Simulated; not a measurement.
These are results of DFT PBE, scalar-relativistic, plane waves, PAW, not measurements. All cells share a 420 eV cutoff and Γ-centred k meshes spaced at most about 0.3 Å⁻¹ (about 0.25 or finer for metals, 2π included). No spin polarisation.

All energies are static (0 K, no zero-point motion).

Question: Order these relaxed structures of Ti3Al4Ni by energy, lowest first, with the energy over the lowest of them.
A.

```
CELL_PARAMETERS angstrom
2.83669 0.00000 0.00000
0.00000 2.83669 0.00000
0.00000 0.00000 15.10152
ATOMIC_POSITIONS crystal
Ti 0.00000 0.00000 0.00000
Ti 0.00000 0.00000 0.26926
Ti 0.00000 0.00000 0.73074
Al 0.50000 0.50000 0.13465
Al 0.50000 0.50000 0.40165
Al 0.50000 0.50000 0.59835
Al 0.50000 0.50000 0.86535
Ni 0.00000 0.00000 0.50000
```

B.

```
CELL_PARAMETERS angstrom
5.82000 0.00000 0.00000
0.00000 5.82000 0.00000
0.00000 0.00000 3.61965
ATOMIC_POSITIONS crystal
Ti 0.00000 0.00000 0.50000
Ti 0.00000 0.50000 0.50000
Ti 0.50000 0.00000 0.50000
Al 0.73150 0.73150 0.00000
Al 0.73150 0.26850 0.00000
Al 0.26850 0.73150 0.00000
Al 0.26850 0.26850 0.00000
Ni 0.50000 0.50000 0.50000
```

Answer: A (0 meV/atom), B (92 meV/atom). Forms: A P4/mmm; B P4/mmm. Counting all near atoms (those within 1.25 times the shortest distance at each site; a plus sign parts nearer from farther groups; a slash parts the counts of unlike sites): A has Ti 12/12+1, Al 12/4+9, Ni 8+4; B has Ti 12, Al 12, Ni 8+4. Both come from invented guesses. Shaken at random and relaxed again, A came back.

A magnetic state wasn't ruled out in cells without spin, among them P4/mmm at 15.3 Å³/atom. Cells without such a test can be saddle points. Some candidate types were left out of the draw beforehand, so a known form may be missing.
